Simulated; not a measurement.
All numbers below come from an electronic-structure code, DFT PBE, scalar-relativistic, plane waves, PAW. Settings: cutoff 420 eV, Γ-centred meshes spaced at most about 0.3 Å⁻¹, and about 0.25 Å⁻¹ or finer for metals (2π included), Gaussian smearing. No spin polarisation.

Temperature and zero-point effects are left out.

Compare these two cells of LiC2, each relaxed at this level.

1.

```cif
data_structure
_symmetry_space_group_name_H-M 'C2'
_symmetry_Int_Tables_number 5
_cell_length_a 5.0776
_cell_length_b 6.1048
_cell_length_c 3.5297
_cell_angle_alpha 90.000
_cell_angle_beta 133.588
_cell_angle_gamma 90.000
_cell_volume 79.25
loop_
_atom_site_label
_atom_site_type_symbol
_atom_site_symmetry_multiplicity
_atom_site_Wyckoff_symbol
_atom_site_fract_x
_atom_site_fract_y
_atom_site_fract_z
_atom_site_occupancy
Li1 Li 2 b 0.50000 0.52343 0.50000 1
C1 C 4 c 0.00101 0.65490 0.68068 1
```

2.

```cif
data_structure
_symmetry_space_group_name_H-M 'Cmmm'
_symmetry_Int_Tables_number 65
_cell_length_a 7.8862
_cell_length_b 8.0633
_cell_length_c 2.6263
_cell_angle_alpha 90.000
_cell_angle_beta 90.000
_cell_angle_gamma 90.000
_cell_volume 167.00
loop_
_atom_site_label
_atom_site_type_symbol
_atom_site_symmetry_multiplicity
_atom_site_Wyckoff_symbol
_atom_site_fract_x
_atom_site_fract_y
_atom_site_fract_z
_atom_site_occupancy
Li1 Li 4 e 0.25000 0.25000 0.00000 1
C1 C 8 q 0.09233 0.08986 0.50000 1
```

Question: Which form is favoured at zero pressure, and by what margin per atom?

Answer: Cell 2 is lower, by 129 meV/atom. Cell 1 has space group C2 (No. 5), 13.2 Å³/atom and no gap on its mesh; cell 2 has space group Cmmm (No. 65), 13.9 Å³/atom and no gap. Counting C atoms around Li (those within 1.25 times the shortest such distance or 1.15 times the sum of covalent radii), cell 1 has Li 6 and cell 2 has Li 4. Cell 1 holds C–C pairs (shortest 1.27 Å); cell 2 holds C–C units of three or more atoms (shortest 1.45 Å). The lower one is the more open, so pressure narrows the difference. Even the lower one lies +1.10 eV/atom against the reference forms of the elements (uncorrected), so neither is stable at this level. In cell 1, Li has 6 C at 2.30–2.34 Å; C has 1 C at 1.27 Å, 1 C at 2.26 Å and 3 Li at 2.30–2.34 Å. In cell 2, around Li lie 4 C at 2.22 Å and 2 Li at 2.63 Å; C is surrounded by 2 C at 1.45–1.46 Å, 1 C at 2.05 Å and 2 Li at 2.22 Å. Origin: cell 1, invented, then shaken at random and relaxed again; cell 2, invented. The lowest form computed isn't among them: it has the AlB2 type, space group P6/mmm (No. 191), 6.8 Å³/atom and lies 0.91 eV/atom below the best shown.

In C2 an odd number of electrons in the primitive cell allows no gap without spin; a larger cell or a magnetic state could open one. Cells relaxed within their symmetry can be saddle points. Some structure types and database cells were kept out of the candidates from the start, so a known form may be missing.
